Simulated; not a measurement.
What DFT gives for ThSi2Pt2

```
Pt Si Th
1.0
     0.00000    4.23296    0.00000
     4.23296    0.00000    0.00000
     2.11648    2.11648   -5.06532
Pt Si Th
2 2 1
Direct
  0.75000 0.25000 0.50000
  0.25000 0.75000 0.50000
  0.37000 0.37000 0.26000
  0.63000 0.63000 0.74000
  0.00000 0.00000 0.00000
```

Level: PBE, no spin polarisation; 420 eV; 9×9×9 Γ-centred mesh; gaussian occupations (width 0.0804 eV); the program, fixed geometry.

Charges: Bader charges in e: Th +1.81, Si +0.43, Pt -1.33. In the mean Th gives up most and Pt takes most.
Stress: The pressure is 3.1 GPa (compression positive), so with the atoms held at these fractions the cell would first expand; the forces are large, so a full relaxation may end otherwise. The principal stresses -0.9, 5.1, 5.1 GPa differ, so its shape would change too.
Forces: The largest is on Si3 (and as large on other atoms): 1.49 eV/Å, components (0.00, 0.00, 1.49). It makes 120° with the line to a nearest neighbour, Pt1 at 2.44 Å.
At the Fermi level: It is a metal, with about 2.9 states/eV a cell as the mean within 0.25 eV of the Fermi level, mostly Pt d (32 %), Th d (23 %) and Si p (22 %).

Origin: a known structure type with other elements, at an estimated volume, so it need not be a known compound.

Time and hardware: the run behind this (5 atoms in its input) needed 74 s of wall time on one thread (processor not recorded). The program was a development build.
